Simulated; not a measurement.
All numbers below come from DFT PBE, scalar-relativistic, plane waves, PAW. Cutoff 420 eV, Γ-centred meshes of about 0.25 Å⁻¹ or finer for metals and 0.3 Å⁻¹ for insulators (2π included), Gaussian smearing. No spin polarisation.

These are static total energies at zero pressure.

Two relaxed structures of Sn₂Sb₃Te₂:

A.

```yaml
crystal:
  lattice:
    - [2.14733, 1.23976, 13.72308]
    - [-2.14733, 1.23976, 13.72308]
    - [0.00000, -2.47952, 13.72308]
  atoms:
    - { symbol: Sn, position: [0.57492, 0.57492, 0.57492] }
    - { symbol: Sn, position: [0.42508, 0.42508, 0.42508] }
    - { symbol: Sb, position: [0.00000, 0.00000, 0.00000] }
    - { symbol: Sb, position: [0.71064, 0.71064, 0.71064] }
    - { symbol: Sb, position: [0.28935, 0.28935, 0.28935] }
    - { symbol: Te, position: [0.86686, 0.86686, 0.86686] }
    - { symbol: Te, position: [0.13314, 0.13314, 0.13314] }
```

B.

```yaml
crystal:
  lattice:
    - [2.16825, 1.25184, 13.39290]
    - [-2.16825, 1.25184, 13.39290]
    - [0.00000, -2.50368, 13.39290]
  atoms:
    - { symbol: Sn, position: [0.71160, 0.71160, 0.71160] }
    - { symbol: Sn, position: [0.28840, 0.28840, 0.28840] }
    - { symbol: Sb, position: [0.00000, 0.00000, 0.00000] }
    - { symbol: Sb, position: [0.14693, 0.14693, 0.14693] }
    - { symbol: Sb, position: [0.85307, 0.85307, 0.85307] }
    - { symbol: Te, position: [0.42251, 0.42251, 0.42251] }
    - { symbol: Te, position: [0.57749, 0.57749, 0.57749] }
```

Question: Which placement of the atoms is lower in energy, and by how much?

Answer: B is lower, by 17 meV/atom. The two share one framework of sites and differ in which element sits where. A has space group R-3m (No. 166), 31.3 Å³/atom and no gap on its mesh; B has space group R-3m (No. 166), 31.2 Å³/atom and no gap. Counting Sb or Te atoms around Sn (for each partner element, those within 1.25 times its shortest distance or 1.15 times the sum of covalent radii, where it is the nearest in units of that sum or under 1.3), A and B both have Sn 6. B holds Sb–Sb nets (shortest 2.96 Å); in A the shortest Sb–Sb distance is 3.07 Å, near bonding range too. In A, around Sn lie 3 Te at 3.01 Å and 3 Sb at 3.16 Å; Sb on a site of symmetry -3m has 6 Sb at 3.07 Å; Te is surrounded by 3 Sn at 3.01 Å; 1 more site not described. In B, around Sn lie 3 Te at 3.07 Å and 3 Sb at 3.09 Å; around Sb on a site of symmetry -3m lie 6 Sn at 3.09 Å; Te is surrounded by 3 Sn at 3.07 Å and 3 Sb at 3.41 Å; 1 more site not described. Both come from trial cells of a structure search.

For metals, differences of a few meV/atom aren't resolved. Weakly bound directions are ill-defined at this level, which has no dispersion term (R-3m at 31.3 Å³/atom), and this can change margins and order among such cells. Spin–orbit coupling, which can matter for Sb and Te, is left out. In R-3m at 31.3 Å³/atom, R-3m at 31.2 Å³/atom an odd number of electrons in the primitive cell allows no gap without spin; a larger cell or a magnetic state could open one. Cells relaxed within their symmetry can be saddle points.

Run times: of two of the runs behind this (PBE cell relaxation; inputs of 7 atoms), the shorter needed 3.8 min of wall time and the longer 5.4 min, on 1 to 4 threads of AMD EPYC 7R43 (Zen 3) or AMD EPYC 9R45 (Zen 5). Launch command of the longer: `dft run input.yaml --threads 1 --pin off --max-ram 2560MiB --backend cpu --events-out ev --progress --plain --runs-dir out`. The hosts were shared, so the times are rough. The program was a development build.
